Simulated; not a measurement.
Theory: DFT PBE, scalar-relativistic, plane waves, PAW. Settings: cutoff 420 eV, Γ-centred meshes spaced at most about 0.3 Å⁻¹, and about 0.25 Å⁻¹ or finer for metals (2π included), Gaussian smearing. Cells run with spin keep no moment; the others have no spin polarisation.

Temperature and zero-point effects are left out.

Two relaxed structures of Ta₂Ge₅Mo:

A.

```
CELL_PARAMETERS angstrom
0.00000 4.41717 6.82813
2.44315 0.00000 6.82813
2.44315 4.41717 0.00000
ATOMIC_POSITIONS crystal
Ta 0.81422 0.81422 0.18578
Ta 0.18578 0.18578 0.81422
Ge 0.16872 0.52808 0.47192
Ge 0.47192 0.83128 0.16872
Ge 0.83128 0.47192 0.52808
Ge 0.52808 0.16872 0.83128
Ge 0.00000 0.00000 0.00000
Mo 0.50000 0.50000 0.50000
```

B.

```
CELL_PARAMETERS angstrom
3.91008 0.00000 0.00000
0.00000 3.91008 0.00000
0.00000 0.00000 9.00377
ATOMIC_POSITIONS crystal
Ta 0.00000 0.00000 0.00000
Ta 0.50000 0.50000 0.50000
Ge 0.00000 0.50000 0.26344
Ge 0.50000 0.00000 0.73656
Ge 0.50000 0.00000 0.26344
Ge 0.00000 0.50000 0.73656
Ge 0.50000 0.50000 0.00000
Mo 0.00000 0.00000 0.50000
```

Question: Which is lower in energy, and by how much?

Answer: A is lower, by 155 meV/atom. A has space group Fmmm (No. 69), 18.4 Å³/atom and no gap on its mesh; B has space group P4/mmm (No. 123), 17.2 Å³/atom and no gap. Counting Ge atoms around Mo and Ta (those within 1.25 times the shortest such distance or 1.15 times the sum of covalent radii, 1.27 where that leaves under three; a plus sign parts nearer from farther groups; a slash parts the counts of unlike sites), A has Ta 9, Mo 6 and B has Ta 8/4+8, Mo 8. The lower one is the more open, so pressure narrows the difference. Even the lower one lies +0.17 eV/atom against the reference forms of the elements (uncorrected), so neither is stable at this level. In A, around Ta lie 1 Ge at 2.54 Å, 8 Ge at 2.73–2.95 Å, 2 Ta at 3.01 Å and 2 Mo at 3.52 Å; Ge on a site of symmetry m is surrounded by 1 Mo at 2.61 Å, 4 Ta at 2.73–2.95 Å, 2 Ge at 2.74 Å, 1 Ge at 2.96 Å and 1 Ge at 3.17 Å; Mo has 2 Ge at 2.44 Å, 4 Ge at 2.61 Å and 4 Ta at 3.52 Å; 1 more site not described. In B, Ta on its first site has 4 Ge at 2.76 Å and 8 Ge at 3.07 Å; Ge on a site of symmetry 2mm has 4 Ge at 2.76 Å, 2 Mo at 2.89 Å, 2 Ta at 2.89 Å, 2 Ge at 3.07 Å and 2 Ta at 3.07 Å; Mo has 4 Ta at 2.76 Å and 8 Ge at 2.89 Å; 2 more sites not described. Both come from invented guesses. The lowest form computed is the arrangement of A with parallel moments up to 0.8 μB (Fmmm), 10 meV/atom below it.

Spin–orbit coupling, which can matter for Ta, is left out. Cells relaxed within their symmetry can be saddle points. Some structure types and database cells were kept out of the candidates from the start, so a known form may be missing.
